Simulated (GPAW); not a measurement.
# PtS (F-43m) in GPAW: convergence with k mesh

Aim: find how far k mesh must go before the results for PtS settle, at LDA. This setting moves, with any that are tied to it; all else stays.

All numbers are computed with GPAW 26.7.0; they aren't measurements. Logs are shortened: lines on timing, memory, paths and dates and some standing lists are left out, and cuts for length are marked. The log counts tension as positive stress, the text compression.

### 1 The structure

It takes space group F-43m (No. 216, cubic). The conventional cell has a = 5.791 Å, b = 5.791 Å, c = 5.791 Å, α = 90.00°, β = 90.00°, γ = 90.00°. Pt (site symmetry -43m) is surrounded by 4 S at 2.51 Å. S (site symmetry -43m) has 4 Pt at 2.51 Å as nearest neighbours.

The cell comes from a database or a generator and needn't be the stable form of this composition.

### 2 With k mesh 2 × 2 × 2

The input, run.py:

```python
from ase import Atoms
from ase.dft.bandgap import bandgap
from ase.io import write
from ase.units import GPa
from gpaw import GPAW, PW

atoms = Atoms(['Pt', 'S'],
              cell=[[0.0, 2.89540833, 2.89540833],
                    [2.89540833, 0.0, 2.89540833],
                    [2.89540833, 2.89540833, 0.0]],
              scaled_positions=[[0.0, 0.0, 0.0],
                                [0.25, 0.25, 0.25]],
              pbc=True)

calc = GPAW(mode=PW(600),
            xc='LDA',
            kpts={'size': (2, 2, 2), 'gamma': True},
            occupations={'name': 'fermi-dirac', 'width': 0.05},
            nbands=22,
            convergence={'density': 1e-05, 'energy': 1e-05},
            maxiter=100,
            txt='gpaw.txt')
atoms.calc = calc
energy = atoms.get_potential_energy()
forces = atoms.get_forces()
stress = atoms.get_stress()
calc.write('gs.gpw')
write('result.traj', atoms)
print(f'Energy: {energy:.6f} eV')
print('Forces (eV/A):')
print(forces.round(4))
print('Stress (GPa):', (stress / GPa).round(3))
print('Fermi level:', round(calc.get_fermi_level(), 4), 'eV')
print(f'Gap: {bandgap(calc)[0]:.4f} eV, direct: {bandgap(calc, direct=True)[0]:.4f} eV')
```

Potentials or basis: the program's PAW data sets (release 1.2.1) made for this functional, pw.

Run with:

```sh
$ OMP_NUM_THREADS=1 python run.py
```

gpaw.txt:

```text
__  _  _
 | _ |_)|_||  |
 |__||  | ||/\| - 26.7.0

Input parameters:
  mode=PW(ecut=600.0),
  convergence={'density': 1e-05, 'energy': 1e-05},
  kpts=MonkhorstPack(size=(2, 2, 2), gamma=True),
  maxiter=100,
  nbands=22,
  occupations=Occupations(name='fermi-dirac', width=0.05),
  xc=XC(name='LDA')

Diagonalizing LCAO Hamiltonian
Converting LCAO to pw mode

           S

       Pt

Atoms  # Å, Bohr magnetons
|   | symbol |        x |        y |        z |    initial magnetic moments |
|---|--------|----------|----------|----------|-----------------------------|
| 0 |     Pt | 0.000000 | 0.000000 | 0.000000 | ( 0.0000,  0.0000,  0.0000) |
| 1 |      S | 1.447704 | 1.447704 | 1.447704 | ( 0.0000,  0.0000,  0.0000) |

Unit cell  # Å
| periodic |        x |        y |        z |  lengths |    angles |
|----------|----------|----------|----------|----------|-----------|
|      yes | 0.000000 | 2.895408 | 2.895408 | 4.094726 | 60.000000 |
|      yes | 2.895408 | 0.000000 | 2.895408 | 4.094726 | 60.000000 |
|      yes | 2.895408 | 2.895408 | 0.000000 | 4.094726 | 60.000000 |

Number of symmetries: 24
Symmetry operations  # r_c * U_cc + t_c -> r_c
|    | kind |            matrix            |
|----|------|------------------------------|
|  0 |  E   |  1, 0, 0,  0, 1, 0,  0, 0, 1 |
|  1 |  σ   |  1, 0, 0,  0, 0, 1,  0, 1, 0 |
|  2 |  σ   |  1, 0,-1,  0, 1,-1,  0, 0,-1 |
|  3 |  C3  |  1, 0,-1,  0, 0,-1,  0, 1,-1 |
|  4 |  C3  |  1,-1, 0,  0,-1, 1,  0,-1, 0 |
|  5 |  σ   |  1,-1, 0,  0,-1, 0,  0,-1, 1 |
|  6 |  σ   |  0, 1, 0,  1, 0, 0,  0, 0, 1 |
|  7 |  C3  |  0, 1, 0,  0, 0, 1,  1, 0, 0 |
|  8 |  C2  |  0, 1,-1,  1, 0,-1,  0, 0,-1 |
|  9 |  S4  |  0, 1,-1,  0, 0,-1,  1, 0,-1 |
| 10 |  C3  |  0, 0, 1,  1, 0, 0,  0, 1, 0 |
| 11 |  σ   |  0, 0, 1,  0, 1, 0,  1, 0, 0 |
| 12 |  S4  |  0, 0,-1,  1, 0,-1,  0, 1,-1 |
| 13 |  C3  |  0, 0,-1,  0, 1,-1,  1, 0,-1 |
| 14 |  S4  |  0,-1, 1,  1,-1, 0,  0,-1, 0 |
| 15 |  C2  |  0,-1, 1,  0,-1, 0,  1,-1, 0 |
| 16 |  C3  |  0,-1, 0,  1,-1, 0,  0,-1, 1 |
| 17 |  S4  |  0,-1, 0,  0,-1, 1,  1,-1, 0 |
| 18 |  S4  | -1, 1, 0, -1, 0, 1, -1, 0, 0 |
| 19 |  C3  | -1, 1, 0, -1, 0, 0, -1, 0, 1 |
| 20 |  C3  | -1, 0, 1, -1, 1, 0, -1, 0, 0 |
| 21 |  S4  | -1, 0, 1, -1, 0, 0, -1, 1, 0 |
| 22 |  σ   | -1, 0, 0, -1, 1, 0, -1, 0, 1 |
| 23 |  C2  | -1, 0, 0, -1, 0, 1, -1, 1, 0 |

BZ-sampling:
  Number of BZ points: 8
  Number of IBZ points: 3

  Monkhorst-Pack size: [2, 2, 2]
  Monkhorst-Pack shift: [0.25, 0.25, 0.25]

K-points  # in reciprocal-cell coordinates
|   |                                coordinates |     weight |
|---|--------------------------------------------|------------|
| 0 | (  0.00000000,   0.00000000,   0.00000000) | 0.12500000 |
| 1 | (  0.50000000,   0.50000000,   0.00000000) | 0.37500000 |
| 2 | (  0.50000000,   0.50000000,   0.50000000) | 0.50000000 |

Plane wave coefficients: 1639
Cutoff: 600.0 eV

Spin-components: 1 (collinear spins)
Bands:           22
Projectors:      11
Spin-degeneracy: 2
Datatype:        complex128

Parallelization:
  kpt:    1
  domain: 1
  band:   1

Density:
  Valence electrons: 22.0
  Components: 1
  Grid points: [24 24 24]
  Charge: 0.0  # |e|

Potential:
  Grid points: [24 24 24]

species:
  Pt:
    name:    Platinum
    Z:       78.0
    valence: 16
    core:    62
    charge:  0.0  # [|e|]
    compensation charges:
      type: gauss
      rc: 0.41  # [Å]
      lmax: 2
    cutoffs:
      filter: 2.26  # [Å]
      core: 2.26  # [Å]
    projectors
    | kind |    occ | energy [eV] | rcut [Å] |
    |------|--------|-------------|----------|
    |   6s |  1.000 |      -5.930 |    1.307 |
    |   5p |  6.000 |     -56.318 |    1.371 |
    |   6p |  0.000 |      -0.962 |    1.371 |
    |   5d |  9.000 |      -6.387 |    1.307 |
    |    s |        |      21.281 |    1.307 |
    |    d |        |      20.825 |    1.307 |

    Using partial waves for Pt as LCAO basis

  S:
    name:    Sulfur
    Z:       16.0
    valence: 6
    core:    10
    charge:  0.0  # [|e|]
    compensation charges:
      type: gauss
      rc: 0.24  # [Å]
      lmax: 2
    cutoffs:
      filter: 1.77  # [Å]
      core: 1.66  # [Å]
    projectors
    | kind |    occ | energy [eV] | rcut [Å] |
    |------|--------|-------------|----------|
    |   3s |  2.000 |     -17.278 |    0.974 |
    |   3p |  4.000 |      -7.106 |    0.979 |
    |    s |        |       9.933 |    0.974 |
    |    p |        |      20.105 |    0.979 |
    |    d |        |       0.000 |    0.900 |

    Using partial waves for S as LCAO basis

Reference energy: -510921.332812  # eV

eigensolver:
  PPCG
  Converge bands: occupied
  niter=2

density mixing:
  MSR1-Mixer
  Pratt-step length: 0.05
  Maximum mixing coefficient: 0.75
  Old densities: 10
  SVD Regularization: 0.005
  Good broyden scale: 1.0
  Trust region scale: 1.0
  Backstep threshold: 4.0
  History deletion threshold: 6.0
  Fourier metric: weight=20.0, sigma=0.015

occupation numbers:
  Fermi-Dirac:
    width: 0.0500  # eV

poisson solver:
  ecut: 4800.0  # eV

xc functional:
  name: None

convergence criteria:
- Maximum integral of absolute [dens]ity change: 1e-05 electrons / valence electron
- Maximum [total energy] change in last 3 cyles: 1e-05 eV / valence electron
- Maximum integral of absolute [eigenst]ate change: 4e-08 eV^2 / valence electron
maximum number of iterations: 100

SCF iterations
|iter     | |      energy | eigst |  dens |
|---------|-|-------------|-------|-------|
|iter:   1| |  -12.252460 | +0.26 |       |
|iter:   2| |  -12.118255 | -1.86 | -1.21 |
|iter:   3| |  -11.817029 | -1.97 | -1.28 |
|iter:   4| |  -11.804127 | -3.39 | -1.74 |
|iter:   5| |  -11.800227 | -3.55 | -2.02 |
|iter:   6| |  -11.800090 | -5.07 | -2.78 |
|iter:   7| |  -11.800115c| -5.76 | -3.31 |
|iter:   8| |  -11.800112c| -7.44c| -4.10 |
|iter:   9| |  -11.800112c| -7.54c| -4.70 |
|iter:  10| |  -11.800112c| -8.42c| -5.59c|

Converged in 10 steps
Energy contributions relative to reference atoms: (reference = -510921.332812)

Energy contributions:
  Kinetic:         -25.046555
  Coulomb:          19.959237
  Zero:             -0.509401
  External:          0.000000
  Xc:               -6.168005
  Entropy:          -0.070774
  Spinorbit:         0.000000
  ----------------------------
  Free energy:     -11.835499
  Extrapolated:    -11.800112

dipole moment: (-22.652090, -22.652090, -22.652090)  # |e|*Ang

Fermi level: 4.639
Eigenvalues  # (at kpt = [0.000, 0.000, 0.000])
| band index |      eig [eV] | occ [0-2] |
|------------|---------------|-----------|
|          0 |       -48.011 |     2.000 |
|          1 |       -48.011 |     2.000 |
|          2 |       -48.011 |     2.000 |
|          3 |        -9.386 |     2.000 |
|          4 |        -0.621 |     2.000 |
|          5 |        -0.621 |     2.000 |
[... 9 lines left out ...]
|         15 |        11.041 |     0.000 |
|         16 |        15.628 |     0.000 |
|        ... |               |           |
|         21 |        18.014 |     0.000 |

No gap
No difference between direct/indirect transitions

Forces  # eV/Ang
|        x |        y |        z |
|----------|----------|----------|
|  0.00000 | -0.00000 |  0.00000 |  # Pt   0
| -0.00000 |  0.00000 | -0.00000 |  # S    1

Stress tensor  # eV/Ang^3
|         x |         y |         z |
|-----------|-----------|-----------|
|  0.134015 | -0.000000 | -0.000000 |
| -0.000000 |  0.134015 |  0.000000 |
| -0.000000 |  0.000000 |  0.134015 |

# Writing to gs.gpw (mode='')
```

stdout:

```text
Energy: -11.800112 eV
Forces (eV/A):
[[ 0. -0.  0.]
 [-0.  0. -0.]]
Stress (GPa): [21.472 21.472 21.472  0.    -0.    -0.   ]
Fermi level: 4.6394 eV
Gap: 0.0000 eV, direct: 0.0000 eV
```

It took 3 s on 1 thread of Arm Neoverse V2, shared host; peak memory 0.14 GiB.

What came out:

```
Free energy            : -11.8355 eV
Pressure               : -21.5 GPa
Band gap on the k mesh : none (metal or under the smearing width)
```

### 3 With k mesh 3 × 3 × 3

run.py: that of step 2 with these lines changed.

```diff
@@ -16,3 +16,3 @@
             xc='LDA',
-            kpts={'size': (2, 2, 2), 'gamma': True},
+            kpts={'size': (3, 3, 3), 'gamma': True},
             occupations={'name': 'fermi-dirac', 'width': 0.05},
```

Potentials or basis: the program's PAW data sets (release 1.2.1) made for this functional, pw.

Run with:

```sh
$ OMP_NUM_THREADS=1 python run.py
```

It took 3.6 s on 1 thread of Arm Neoverse V2, shared host; peak memory 0.14 GiB.

Results:

- Free energy: -11.7467 eV
- Pressure: -19.1 GPa
- Band gap on the k mesh: none (metal or under the smearing width)

### 4 With k mesh 4 × 4 × 4

run.py: that of step 3 with these lines changed.

```diff
@@ -16,3 +16,3 @@
             xc='LDA',
-            kpts={'size': (3, 3, 3), 'gamma': True},
+            kpts={'size': (4, 4, 4), 'gamma': True},
             occupations={'name': 'fermi-dirac', 'width': 0.05},
```

Run with:

```sh
$ OMP_NUM_THREADS=1 python run.py
```

Run time: 5.8 s. Hardware: 1 thread of Arm Neoverse V2, shared host; peak memory 0.14 GiB.

Results:

| Property | Result |
| --- | --- |
| Free energy | -11.7098 eV |
| Pressure | -19.0 GPa |
| Band gap on the k mesh | none (metal or under the smearing width) |

### 5 With k mesh 5 × 5 × 5

run.py: that of step 4 with these lines changed.

```diff
@@ -16,3 +16,3 @@
             xc='LDA',
-            kpts={'size': (4, 4, 4), 'gamma': True},
+            kpts={'size': (5, 5, 5), 'gamma': True},
             occupations={'name': 'fermi-dirac', 'width': 0.05},
```

Run with:

```sh
$ OMP_NUM_THREADS=1 python run.py
```

It took 6.9 s on 1 thread of Arm Neoverse V2, shared host; peak memory 0.15 GiB.

Results (log left out):

```
Free energy            : -11.6868 eV
Pressure               : -19.2 GPa
Band gap on the k mesh : none (metal or under the smearing width)
```

### 6 With k mesh 6 × 6 × 6

run.py: that of step 5 with these lines changed.

```diff
@@ -16,3 +16,3 @@
             xc='LDA',
-            kpts={'size': (5, 5, 5), 'gamma': True},
+            kpts={'size': (6, 6, 6), 'gamma': True},
             occupations={'name': 'fermi-dirac', 'width': 0.05},
```

Potentials or basis: the program's PAW data sets (release 1.2.1) made for this functional, pw.

Run with:

```sh
$ OMP_NUM_THREADS=1 python run.py
```

Run time: 11 s. Hardware: 1 thread of Arm Neoverse V2, shared host; peak memory 0.15 GiB.

It converged, with:

```yaml
Free_energy: -11.7312 eV
Pressure: -19.4 GPa
Band_gap_on_the_k_mesh: none (metal or under the smearing width)
```

### 7 With k mesh 7 × 7 × 7

run.py: that of step 6 with these lines changed.

```diff
@@ -16,3 +16,3 @@
             xc='LDA',
-            kpts={'size': (6, 6, 6), 'gamma': True},
+            kpts={'size': (7, 7, 7), 'gamma': True},
             occupations={'name': 'fermi-dirac', 'width': 0.05},
```

Run with:

```sh
$ OMP_NUM_THREADS=1 python run.py
```

Wall time 13 s (1 thread of Arm Neoverse V2, shared host); peak memory 0.15 GiB.

Results (log left out):

```
Free energy            : -11.7355 eV
Pressure               : -19.3 GPa
Band gap on the k mesh : none (metal or under the smearing width)
```

### 8 With k mesh 9 × 9 × 9

run.py: that of step 7 with these lines changed.

```diff
@@ -16,3 +16,3 @@
             xc='LDA',
-            kpts={'size': (7, 7, 7), 'gamma': True},
+            kpts={'size': (9, 9, 9), 'gamma': True},
             occupations={'name': 'fermi-dirac', 'width': 0.05},
```

Run with:

```sh
$ OMP_NUM_THREADS=1 python run.py
```

It took 22 s on 1 thread of Arm Neoverse V2, shared host; peak memory 0.17 GiB.

It converged, with:

```
Free energy            : -11.7262 eV
Pressure               : -19.3 GPa
Band gap on the k mesh : none (metal or under the smearing width)
```

### 9 With k mesh 11 × 11 × 11

run.py: that of step 8 with these lines changed.

```diff
@@ -16,3 +16,3 @@
             xc='LDA',
-            kpts={'size': (9, 9, 9), 'gamma': True},
+            kpts={'size': (11, 11, 11), 'gamma': True},
             occupations={'name': 'fermi-dirac', 'width': 0.05},
```

Potentials or basis: the program's PAW data sets (release 1.2.1) made for this functional, pw.

Run with:

```sh
$ OMP_NUM_THREADS=1 python run.py
```

Run time: 33 s. Hardware: 1 thread of Arm Neoverse V2, shared host; peak memory 0.19 GiB.

It converged, with:

| Item | Value |
| --- | --- |
| Free energy | -11.7276 eV |
| Pressure | -19.2 GPa |
| Band gap on the k mesh | none (metal or under the smearing width) |

### 10 Result

| k mesh | energy less the tightest run, at zero smearing (meV/atom) | pressure (GPa) | SCF cycles | CPU time (s) | peak memory (GiB) |
| --- | --- | --- | --- | --- | --- |
| 2 × 2 × 2 | -41.25 | -21.47 | 10 | 3 | 0.14 |
| 3 × 3 × 3 | -6.87 | -19.06 | 10 | 3.6 | 0.14 |
| 4 × 4 × 4 | 12.88 | -18.97 | 10 | 5.8 | 0.14 |
| 5 × 5 × 5 | 23.27 | -19.15 | 10 | 6.9 | 0.15 |
| 6 × 6 × 6 | -2.16 | -19.36 | 10 | 11 | 0.15 |
| 7 × 7 × 7 | -5.09 | -19.26 | 10 | 13 | 0.15 |
| 9 × 9 × 9 | 0.98 | -19.27 | 10 | 22 | 0.17 |
| 11 × 11 × 11 | 0.00 | -19.22 | 10 | 33 | 0.19 |

Against the tightest run, the energy stays within 1 meV/atom from 9 × 9 × 9 on; the pressure stays within 0.1 GPa from 7 × 7 × 7 on. Meshes of other sizes hit other points, so gaps and Fermi surfaces needn't settle smoothly. The tightest run that finished is the yardstick and may itself not be fully converged.

Caveats: so large a pressure means that the cell lies far from this level's equilibrium, or that cutoff or potentials fall short.
